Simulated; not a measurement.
Al3GaN4 as one 8-atom ordering (R3m) on the zincblende lattice, relaxed with r2SCAN. It is trigonal, R3m (No. 160); conventional cell a = 3.113 Å, c = 30.504 Å, 10.66 Å³ an atom. Al has 4 N at 1.88–1.90 Å; Al has 4 N at 1.89–1.90 Å; Ga has 4 N at 1.93–1.96 Å; N has 4 Al at 1.89–1.90 Å; N has 3 Al at 1.90 Å and 1 Ga at 1.96 Å; N has 1 Al at 1.88 Å and 3 Ga at 1.93 Å.

The questions ask for values computed with a plane-wave code on this geometry. The cell comes from a prototype generator: it can be a known phase or a hypothetical one. No magnetic order is allowed.

Problem. Is there a gap with PBE, and of what kind?

Solution. With PBE the valence top lies at Γ and the conduction bottom at F, 3.01 eV higher; the smallest vertical gap, at Γ, is 3.14 eV.

Problem. Estimate the gap with PBE+SOC on 10×10×10.

Solution. With PBE+SOC the valence top lies at Γ and the conduction bottom at F, 3.00 eV higher; the smallest vertical gap, at Γ, is 3.13 eV. The gap differs by -0.01 eV from PBE's.

Problem. What does r2SCAN give for the gap (10×10×10 mesh)?

Solution. With r2SCAN the valence top lies at Γ and the conduction bottom at F, 3.55 eV higher; the smallest vertical gap, at Γ, is 3.68 eV. The gap differs by +0.54 eV from PBE's.

Problem. Order these levels by the gap that they give, smallest first.
A. HSE06
B. r2SCAN
C. PBE0
D. PBE

Solution. D (3.01 eV), B (3.55 eV), A (4.17 eV), C (4.90 eV).

Problem. What do these levels agree on?

Solution. r2SCAN covers 47 % of the step from PBE to HSE06, while HSE06 needs about 8 times r2SCAN's rough cost (on a coarser mesh). Spin-orbit coupling moves the least or the direct gap by up to 0.01 eV, so it can be left out where a tenth of an eV counts. All these functionals give a gap of the same kind, indirect.

Only the levels marked +SOC include spin-orbit coupling.

Cost: 7 timed runs behind this (inputs of 8 atoms) took 7.6 s to 2.8 min of wall time each (median 46 s), on 4 threads of Arm Neoverse V2. Among them: PBE band structure, 7.6 s; r2SCAN single point, 20 s; r2SCAN relaxation, 26 s; PBE relaxation, 46 s; HSE06 single point, 2.7 min; PBE0 single point, 2.8 min. Launch command: `dft run input.yaml --threads 4 --pin off --max-ram 6451MiB --backend cpu --events-out ev --progress --plain --runs-dir out`. Each time covers all that its run computed. The hosts were shared, and the program was a development build.
